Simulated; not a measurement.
input.yaml

```yaml
crystal:
  lattice:
    - [2.9579811701, 0.0, 0.0]
    - [-1.478990585, 2.5616868372, 0.0]
    - [0.0, 0.0, 4.8303832507]
  atoms:
    - { symbol: As, position: [0.3333333333, 0.6666666667, 0.25] }
    - { symbol: As, position: [0.6666666667, 0.3333333333, 0.75] }
hamiltonian:
  xc: r2scan
  pseudopotentials:
    kind: paw
    paw:
      As: "pseudopotentials/As.paw"
basis:
  ecutwfc: 500
  fft_grid_basis: typed
kpoints:
  mp_grid: { grid: [12, 12, 7], shift: [0, 0, 0] }
magnetization:
  spin_polarized: false
scf:
  occupations: { method: fermi_dirac, width: 0.1 }
relax:
  max_steps: 60
  f_tol: 0.01
  cell: {}
```

and its output:

```
Engine: dft, x86_64-unknown-linux-gnu
Pseudopotentials: kind: paw
Pseudopotential: As, paw, valence charge 15, recommended cutoff 500 eV (meta_gga) 
Functional definition: r2SCAN
  parameter k0 = 0.174
  parameter k1 = 0.065
  parameter a1 = 4.9479
  exchange = r2scan_x(k0 = k0, k1 = k1, a1 = a1)
  correlation = r2scan_c
Crystal: 2 atoms, lattice volume = 36.602 Å³
Basis set: ecut = 500 eV, 941 PW (Γ), exchange–correlation on 96×96×144 points (64 copies of the dense FFT grid, shifted against one another)
Bands: 19, of which v1, the nominal top of the filled ones, is band 15 counted from 1 (14 counted from 0)
Symmetry: 24 space group operations
Space group: P63/mmc (ITA 194), of the structure as read, at distance tolerance 3.3e-5 Å
k-points: 76 of 1008
Non-local potential: As, projectors of the file, l = 0: 2, l = 1: 2, l = 2: 3, l = 3: 1
PAW form: soft (Blöchl's): semilocal exchange-correlation on the pseudo side does not see the compensation charge
PAW frozen core: As, regenerated for the run's functional (the file was generated under x = pbe(κ = 0.804, μ = 0.2195149727645171), c = pbe(β = 0.06672455060314922))
PAW one-centre angular grid: As, 590 points (default); XC on 160 Gauss nodes
Initial density: superposition of atomic densities (neutral atoms: chi_scale 0, normalization atom), corrected by the library's trained network
Initial wavefunctions: pseudopotential atomic-orbital guess
Functional: x = r2scan, c = r2scan; τ floored in thin density (d = 2e-4 eV/Å³)
SCF iter   1: F=—  HF=-9727.719139 eV  |F-HF|=—  |Δ(HF+E_count)|=         —  Δρ=2.86e-3  dr2=1.77e-3  dr2_τ=1.26e-3  ethr=1.77e-3  ⟨swp⟩=5.1  Hψ=6080  notcnv=0
SCF iter   2: F=—  HF=-9727.741089 eV  |F-HF|=—  |Δ(HF+E_count)|=   2.20e-2  Δρ=2.00e-3  dr2=1.09e-3  dr2_τ=1.28e-5  ethr=5.91e-6  ⟨swp⟩=2.0  Hψ=3487  notcnv=0  defer=9
SCF iter   3: F=—  HF=-9727.742179 eV  |F-HF|=—  |Δ(HF+E_count)|=   1.09e-3  Δρ=1.31e-3  dr2=5.09e-4  dr2_τ=5.32e-6  ethr=3.63e-6  ⟨swp⟩=2.0  Hψ=1710  notcnv=0  defer=9
SCF iter   4: F=—  HF=-9727.742908 eV  |F-HF|=—  |Δ(HF+E_count)|=   7.29e-4  Δρ=1.66e-4  dr2=6.29e-6  dr2_τ=2.15e-7  ethr=1.70e-6  ⟨swp⟩=2.0  Hψ=1819  notcnv=0  defer=9
SCF iter   5: F=—  HF=-9727.742914 eV  |F-HF|=—  |Δ(HF+E_count)|=   6.30e-6  Δρ=3.21e-5  dr2=2.63e-7  dr2_τ=5.40e-9  ethr=2.10e-8  ⟨swp⟩=2.0  Hψ=1825  notcnv=0  defer=9
SCF iter   6: F=-9727.742915 eV  HF=-9727.742915 eV  |F-HF|=8.50e-9  |Δ(HF+E_count)|=   2.27e-7  Δρ=9.27e-6  dr2=3.82e-8  dr2_τ=3.18e-10  ethr=3.33e-10  ⟨swp⟩=4.0  Hψ=5120  notcnv=0
SCF 1 converged in 6 iterations: F = -9727.742915 eV  dr2 = 3.82e-8
...
SCF 20 converged in 3 iterations: F = -9728.459701 eV  dr2 = 1.22e-7
relax step  20: F+E_penalty+E_count = -9728.45970057 eV  Δ(F+E_penalty+E_count) = -2.436e-4 eV  max|allowed force component| = 7.806e-18 eV/Å  Δτ_max = 0.0000 Å  P = +0.025 GPa  Ω = 40.734 Å³  energy of the carried Pulay correction = -2.199e-5 eV  (3 SCF iters, dr2 threshold 2.00e-7 eV, accepted)
iter 1 solved again at ethr=1.04e-8 eV; its pass at ethr=3.10e-3 eV (dr2=3.11e-6 eV) is discarded
SCF iter   1: F=—  HF=-9728.459722 eV  |F-HF|=—  |Δ(HF+E_count)|=         —  Δρ=2.81e-5  dr2=1.22e-7  dr2_τ=2.65e-9  ethr=1.04e-8  ⟨swp⟩=2.9  Hψ=9712  notcnv=0
SCF iter   2: F=—  HF=-9728.459724 eV  |F-HF|=—  |Δ(HF+E_count)|=   1.33e-6  Δρ=1.45e-5  dr2=3.32e-8  dr2_τ=9.22e-9  ethr=4.07e-10  ⟨swp⟩=2.0  Hψ=1714  notcnv=0
SCF iter   3: F=—  HF=-9728.459724 eV  |F-HF|=—  |Δ(HF+E_count)|=   4.16e-7  Δρ=7.33e-7  dr2=1.60e-10  dr2_τ=4.79e-12  ethr=1.11e-10  ⟨swp⟩=2.0  Hψ=1827  notcnv=0
SCF iter   4: F=-9728.459724 eV  HF=-9728.459724 eV  |F-HF|=4.55e-11  |Δ(HF+E_count)|=  1.20e-10  Δρ=2.80e-7  dr2=1.36e-11  dr2_τ=1.56e-12  ethr=1.00e-12  ⟨swp⟩=5.5  Hψ=6303  notcnv=0
SCF 21 converged in 4 iterations: F = -9728.459724 eV  dr2 = 1.36e-11
relax step  21: F+E_penalty+E_count = -9728.45972415 eV  Δ(F+E_penalty+E_count) = -2.359e-5 eV  max|allowed force component| = 5.782e-18 eV/Å  Δτ_max = 0.0000 Å  P = +0.026 GPa  Ω = 40.734 Å³  stress off target by 3.77e-2 GPa  SCF on the basis re-selected at this cell (its energy is not comparable with the rows above)  (4 SCF iters)
basis re-selected at this cell: Δ(F+E_penalty+E_count) = -2.359e-5 eV, ΔP = +0.001 GPa vs the last step (what re-selecting the basis moved, of the pressure what is left beyond the Pulay correction that the steps carried, after the strain that the cell walked since its last selection, with what the two solves' SCF thresholds leave and, on support functions, any second-order correction that the steps lacked; it is no measure of the basis error at this ecutwfc). This SCF's stress stands 3.77e-2 GPa from its target on what of the cell is left free (relax.cell.stress_tol is 5.00e-2 GPa) and its largest allowed force component is 5.78e-18 eV/Å (relax.f_tol is 1.00e-2 eV/Å): within both
SCF converged after 4 iterations
Free energy (F): -9728.459724 eV
Harris-Foulkes:  -9728.459724 eV  (|F-HF|=4.55e-11)
Internal energy: -9728.431574 eV  (E = F + TS)
E sigma→0 (E₀):  -9728.445649 eV
Entropy (-TS):   -0.028150 eV (-14.075 meV/atom)
Fermi energy:    11.169010 eV
--- Per-component energies (eV) ---
  E_band       = -465.756572
  E_kinetic    = 204.394005
  E_local      = -3160.667148  (includes V_loc(G=0)·N_el)
  E_nonlocal   = -1340.686403
  E_hartree    = 1774.065440
  E_xc         = -148.064458
  E_vxc        = -168.754872  (∫ρ·V_xc dr)
  E_paw        = -3693.806275  (= ΣΔE_a)
  E_vpaw       = 442.766456  (= ΣTr[D̂ρ^β])
  E_aug_tail   = -0.000012  (compensation charges beyond the density's cutoff)
  E_vtau       = 9.060506  (kinetic-family band-sum trace: ∫τ·v_τ [+ j·A + Jᵃ·Aᵃ] dr)
  E_ewald      = -3360.751906
  E_core_change = -2.914816  (= ΣΔE_core)
  E_smearing   = -0.028150  (= −TS)
  E_closure    = 0.000000  (closes the sum)
  Σ components = -9728.459724   (vs F -9728.459724, Δ=0.00e0)
--- Forces (eV/Å), atoms counted from 1 ---
  atom   1  As    -0.00000000    -0.00000000    -0.00000000
  atom   2  As     0.00000000     0.00000000     0.00000000
  max |Σ_I F_I| component: 1.16e-18 eV/Å
--- Stress (GPa, compression-positive) ---
        0.037702      -0.000000      -0.000000
       -0.000000       0.037702      -0.000000
       -0.000000      -0.000000       0.003020
  P = ⅓ Tr σ = 0.0261 GPa (0.261 kbar)
--- Relaxed structure (19 steps of the walk, 19 accepted, 2 SCFs on fresh bases) ---
  F+E_penalty+E_count = -9728.45972415 eV   max|allowed force component| = 5.782e-18 eV/Å   (the final SCF, on the basis selected at the relaxed cell)
  cell:  # Å, volume = 40.7340 Å³
    - [3.640893882018595, -3.553208197696376e-11, -1.8919383341306968e-18]
    - [-1.8204469409785256, 3.153106594329212, 9.459691670489221e-19]
    - [-3.0895352996021914e-18, -8.263303703836406e-31, 3.548218431839146]
  atoms:
    - { symbol: As, position: [0.3333333333333334, 0.6666666666666667, 0.25000000000000006] }
    - { symbol: As, position: [0.6666666666666667, 0.3333333333333333, 0.7500000000000002] }
```

Launched by

```sh
dft run input.yaml --threads 1 --pin off --max-ram 3584MiB --backend cpu --events-out ev --progress --plain --runs-dir out
```

On 1 thread of Intel(R) Xeon(R) Platinum 8259CL CPU @ 2.50GHz (Skylake/Cascade Lake) (shared host) this took about 150 s of wall time and 150 s of CPU time.
